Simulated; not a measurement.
Computed with DFT PBE, scalar-relativistic, plane waves, PAW. Settings: cutoff 420 eV, Γ-centred meshes spaced at most about 0.3 Å⁻¹ (2π included), Gaussian smearing. No spin polarisation in the final relaxations.

These are static total energies at zero pressure.

Two forms of ScAl3N4 were relaxed alike.

A.

```xyz
8
Lattice="4.5289 0.0000 0.0000 0.0000 4.5289 0.0000 0.0000 0.0000 4.5289" Properties=species:S:1:pos:R:3 pbc="T T T"
Sc    2.2645    2.2645    2.2645
Al    2.2645    0.0000    0.0000
Al    0.0000    0.0000    2.2645
Al    0.0000    2.2645    0.0000
N     3.4543    1.0746    3.4543
N     3.4543    3.4543    1.0746
N     1.0746    1.0746    1.0746
N     1.0746    3.4543    3.4543
```

B.

```xyz
8
Lattice="4.2160 0.0000 0.0000 0.0000 4.2160 0.0000 0.0000 0.0000 4.2160" Properties=species:S:1:pos:R:3 pbc="T T T"
Sc    0.0000    0.0000    0.0000
Al    2.1080    0.0000    2.1080
Al    2.1080    2.1080    0.0000
Al    0.0000    2.1080    2.1080
N     0.0000    2.1080    0.0000
N     2.1080    2.1080    2.1080
N     0.0000    0.0000    2.1080
N     2.1080    0.0000    0.0000
```

Problem. Which is lower in energy, and by how much?

Solution. A is lower, by 115 meV/atom. A has Sc and Al ordered on zinc blende sites, space group P-43m (No. 215), 11.6 Å³/atom and a gap of 3.26 eV on its mesh; B has Sc and Al ordered on rock salt sites, space group Pm-3m (No. 221), 9.4 Å³/atom and a gap of 2.11 eV. Counting N atoms around Al and Sc (those within 1.25 times the shortest such distance or 1.15 times the sum of covalent radii), A has Sc 4, Al 4 and B has Sc 6, Al 6. The lower one is the more open, so pressure narrows the difference. Both come from invented guesses. A third cell relaxed alike, in P-4m2, lies 19 meV/atom below the lower of the two.

Kohn–Sham gaps at this level usually fall short of measured ones. Cells relaxed within their symmetry can be saddle points.

Time and hardware: 3 of the runs behind this (PBE cell relaxation; inputs of 8 atoms) needed 3.6 to 17 s of wall time each, on one thread of Intel Xeon 6975P-C (Granite Rapids). Launch command: `dft run input.yaml --threads 1 --pin off --max-ram 2560MiB --backend cpu --events-out ev --progress --plain --runs-dir out`. The hosts were shared with other jobs. The program was a development build.
